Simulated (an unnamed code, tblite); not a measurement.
## A script for SnS₂ (GFN1-xTB)

These are simulated results from tblite 0.8.0, not measurements. The cell was built from a prototype and was relaxed with r2SCAN in plane waves (unnamed code). It may be hypothetical. It is a single sheet, repeated along a and b, with vacuum along c. All runs are without spin polarisation.

In-plane lattice: a = 3.671 Å, b = 3.671 Å, γ = 120.0°; thickness between the outer nuclei 2.92 Å. Sn is surrounded by 6 S at 2.57 Å; S is surrounded by 3 Sn at 2.57 Å.

tblite solves periodic systems at the zone centre alone, so the script builds a cluster of 3×3×1 conventional cells (27 atoms), which folds in a coarse mesh of k points.

Input script:

```python
import json
from ase import Atoms
from ase.build import make_supercell
from ase.units import Bohr, GPa, Hartree
from tblite.interface import Calculator

atoms = Atoms(['Sn', 'S', 'S'],
              cell=[[3.67058029, 0.0, 0.0], [-1.83529014, 3.17881578, 0.0], [0.0, 0.0, 29.68792495]],
              scaled_positions=[[0.0, 0.0, 0.303153555], [0.333333333, 0.666666667, 0.352390314], [0.666666667, 0.333333333, 0.253916797]],
              pbc=True)
cluster = make_supercell(atoms, [[3, 0, 0], [0, 3, 0], [0, 0, 1]])
calc = Calculator('GFN1-xTB', cluster.numbers, cluster.positions / Bohr, lattice=cluster.cell[:] / Bohr, periodic=cluster.pbc)
calc.set('temperature', 0.02 / Hartree)
calc.set('max-iter', 150)
res = calc.singlepoint()
levels = res.get('orbital-energies') * Hartree
nv = round(res.get('orbital-occupations').sum() / 2)
cells = len(cluster) // len(atoms)
out = {'energy_per_cell': res.get('energy') * Hartree / cells, 'homo': levels[nv - 1], 'lumo': levels[nv],
       'stress': (-res.get('virial') * Hartree / cluster.get_volume() / GPa).tolist(), 'charges': res.get('charges')[:len(atoms)].tolist(), 'electrons': 2 * nv / cells}
json.dump(out, open('results.json', 'w'))
for key, value in out.items():
    print(key, value)
```

Command: `python run.py`.

Output:

```
------------------------------------------------------------
  cycle        total energy    energy error   density error
------------------------------------------------------------
      1     -90.27064444349  -9.0210896E+01   3.1287157E-01
      2     -90.44126104992  -1.7061661E-01   1.3186319E-01
      3     -90.44890950891  -7.6484590E-03   7.5440121E-02
      4     -90.45063866571  -1.7291568E-03   1.8142216E-03
      5     -90.45065840992  -1.9744213E-05   2.4966298E-04
      6     -90.45065842772  -1.7797205E-08   9.5078517E-05
      7     -90.45065850446  -7.6743589E-08   6.0108967E-05
      8     -90.45065853756  -3.3099198E-08   8.3538815E-06
------------------------------------------------------------

energy_per_cell -273.47642062486386
homo -11.46733044146268
lumo -9.454237434187894
stress [[-1.4117957873684697, -1.6396738699608216e-06, 2.5917373491209943e-08], [-1.6396738700153087e-06, -1.4117976769155738, -1.4238476325488357e-08], [2.5917373475141202e-08, -1.4238476342022029e-08, -0.9091496583724065]]
charges [0.26453496660454295, -0.13224936373390053, -0.13225624311069467]
electrons 16.0
```

The cycle table is in hartree for the whole cluster, and the lines after it are in eV (the energy for one cell). The printed stress is in GPa and positive in compression, and the pressure is its mean diagonal, here averaged over the vacuum too.

GFN1-xTB gives a gap of 2.01 eV. On the same cell, plane-wave PBE (unnamed code, 12×12×1 k points and the special points) gives a gap of 1.64 eV and r2SCAN a gap of 1.97 eV; on shared hosts these took about 11 and 30 core-seconds on the 3-atom cell. Spin-orbit coupling, left out in all these runs, can cut or reorder the gap by tenths of an eV, up to about 1 eV with Pb or Bi. xTB was fitted to molecules, so gaps, charges and pressures of solids can be far off, and the gap also depends on the size of the cluster.

xTB was fitted mostly to molecules, and a small cluster samples few k points, so gaps, pressures and kinks along a curve can be far from a solid's.

Spin-orbit coupling is left out, which matters wherever the heavy atoms make up the band edges.
